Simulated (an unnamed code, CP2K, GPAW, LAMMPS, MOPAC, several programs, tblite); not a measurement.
# What cheap methods get right for RbCl

Aim: run RbCl through methods of unlike cost and see what each gets, and at what price.

Method: no spin polarisation, static lattice; gaps from single points on the cell relaxed beforehand with r²SCAN, in LAMMPS, MOPAC, tblite, CP2K, GPAW, the unnamed code (versions at each run).

1 further run of the same task is left out (set aside as unsound or not needed).

### Step 1. The system as given

It takes space group Pm-3m (No. 221, cubic). Conventional cell: a = 3.932 Å, b = 3.932 Å, c = 3.932 Å, α = 90.00°, β = 90.00°, γ = 90.00°. Around Rb (site symmetry m-3m) lie 8 Cl at 3.41 Å. Cl (site symmetry m-3m) has 8 Rb at 3.41 Å as nearest neighbours.

Structure file:

```cif
data_structure
_symmetry_space_group_name_H-M 'Pm-3m'
_symmetry_Int_Tables_number 221
_cell_length_a 3.9325
_cell_length_b 3.9325
_cell_length_c 3.9325
_cell_angle_alpha 90.000
_cell_angle_beta 90.000
_cell_angle_gamma 90.000
_cell_volume 60.81
loop_
_atom_site_label
_atom_site_type_symbol
_atom_site_symmetry_multiplicity
_atom_site_Wyckoff_symbol
_atom_site_fract_x
_atom_site_fract_y
_atom_site_fract_z
_atom_site_occupancy
Rb1 Rb 1 a 0.00000 0.00000 0.00000 1
Cl1 Cl 1 b 0.50000 0.50000 0.50000 1
```

The structure type (CsCl) is imposed and need not be the compound's stable one.

**Question.** The methods are ffield.eim, PM6, PM7, GFN1-xTB (tblite), GFN2-xTB (tblite), PBE/DZVP, PBE/single-zeta, PBE/SZV, coarse PBE, GLLB-SC, PBE, r2SCAN. What gap does r2SCAN give on this cell, and which other methods (full PBE left aside) come nearest to r2SCAN and farthest in gap, volume and bulk modulus?

```
                                               quantity                                   value
                                                 r2SCAN   gap 5.76 eV, 30.41 Å³/atom, B₀ 21 GPa
         gap: nearest and farthest of the other methods     PBE/DZVP (-0.82 eV), PM6 (+5.42 eV)
      volume: nearest and farthest of the other methods  ffield.eim (-2.9 %), PBE/SZV (+11.6 %)
bulk modulus: nearest and farthest of the other methods     PBE/SZV (-6 %), ffield.eim (+762 %)
```

What this shows: For the gap, of the 8 methods compared (full PBE left aside), PBE/DZVP comes nearest to r2SCAN and PM6 is farthest. Among the 4 methods compared for the volume (full PBE left aside), ffield.eim is nearest to r2SCAN and PBE/SZV farthest. For the bulk modulus, of the 4 methods compared (full PBE left aside), PBE/SZV comes nearest to r2SCAN and ffield.eim is farthest. A minimal basis or a coarse cutoff and mesh shifts results by its own error, so closeness to r2SCAN can be chance. Cluster runs see only the k-points that fold onto the zone centre, so their gaps can miss the band edges. GLLB-SC is compared with its derivative discontinuity added. GFN1-xTB (tblite) ended in an unphysical state and is left out of the comparison. No volume is given for PM6, PM7, GFN2-xTB (tblite), PBE/single-zeta, which can hide a larger miss. CPU times on this cell: r2SCAN (2.9 s). r2SCAN is a yardstick, not the truth: it usually gives gaps below the measured ones.

Hardware used for the timed runs behind this: 1 to 2 threads of Arm Neoverse V2. The hosts were shared, and the unnamed code was a development build.
